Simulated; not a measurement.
All numbers below come from DFT PBE, scalar-relativistic, plane waves, PAW. Settings: cutoff 420 eV, Γ-centred meshes spaced at most about 0.3 Å⁻¹ (2π included), Gaussian smearing. No spin polarisation.

Each guess is relaxed in cell and atoms at zero pressure, on a coarse mesh first where it starts far from rest and then on a converged one. The steps can't lower the symmetry of the start, but it can rise. Energies are static (0 K, no zero-point motion).

Two unrelaxed guesses for YAl₃N₄:

A.

Space group Pm-3m (No. 221). a = 4.817 Å, b = 4.817 Å, c = 4.817 Å, α = 90.00°, β = 90.00°, γ = 90.00°
```tsv
atom	site	symmetry	x	y	z
Y	1b	m-3m	0.5000	0.5000	0.5000
Al	3d	4/mm.m	0.0000	0.0000	0.5000
N	3c	4/mm.m	0.5000	0.5000	0.0000
N	1a	m-3m	0.0000	0.0000	0.0000
```

B.

Space group Cmmm (No. 65). a = 6.812 Å, b = 9.633 Å, c = 3.406 Å, α = 90.00°, β = 90.00°, γ = 90.00°
```json
{"atom": "Y", "site": "2d", "symmetry": "mmm", "x": "0.0000", "y": "0.0000", "z": "0.5000"}
{"atom": "Al", "site": "4e", "symmetry": "..2/m", "x": "0.2500", "y": "0.2500", "z": "0.0000"}
{"atom": "Al", "site": "2c", "symmetry": "mmm", "x": "0.5000", "y": "0.0000", "z": "0.5000"}
{"atom": "N", "site": "4g", "symmetry": "2mm", "x": "0.7500", "y": "0.0000", "z": "0.0000"}
{"atom": "N", "site": "4j", "symmetry": "m2m", "x": "0.5000", "y": "0.7500", "z": "0.5000"}
```

Question: Do they relax into the same structure? If not, which is lower?

Answer: No. B ends lower, by 200 meV/atom. A: Pm-3m at 14.0 Å³/atom → Pm-3m at 10.6 Å³/atom; B: Cmmm at 14.0 Å³/atom → Cmmm at 10.1 Å³/atom. Counting N atoms around Al and Y (those within 1.25 times the shortest such distance or 1.15 times the sum of covalent radii), the end of A and the end of B both have Y 6, Al 6. End of A. Conventional cell: a = 4.387 Å. Around Y lie 6 N at 2.19 Å and 12 Al at 3.10 Å; around Al lie 6 N at 2.19 Å, 4 Y at 3.10 Å and 8 Al at 3.10 Å; N on a site of symmetry 4/mmm has 2 Y at 2.19 Å and 4 Al at 2.19 Å; 1 more site not described. End of B. Conventional cell: a = 6.143 Å, b = 8.574 Å, c = 3.083 Å. Y has 6 N at 2.27–2.29 Å, 10 Al at 3.05–3.07 Å and 2 Y at 3.08 Å; around Al on a site of symmetry mmm lie 6 N at 2.01–2.07 Å, 10 Al at 3.05–3.08 Å and 2 Y at 3.07 Å; N on a site of symmetry m2m is surrounded by 1 Al at 2.01 Å, 4 Al at 2.18 Å and 1 Y at 2.27 Å; 2 more sites not described.

Ends held by symmetry can be saddle points. Neither end is the lowest form computed: that has Y and Al ordered on zinc blende sites, space group I-42m (No. 121) and lies 164 meV/atom below the better end. Some types were kept out of the candidates beforehand, so the set may lack a known form.
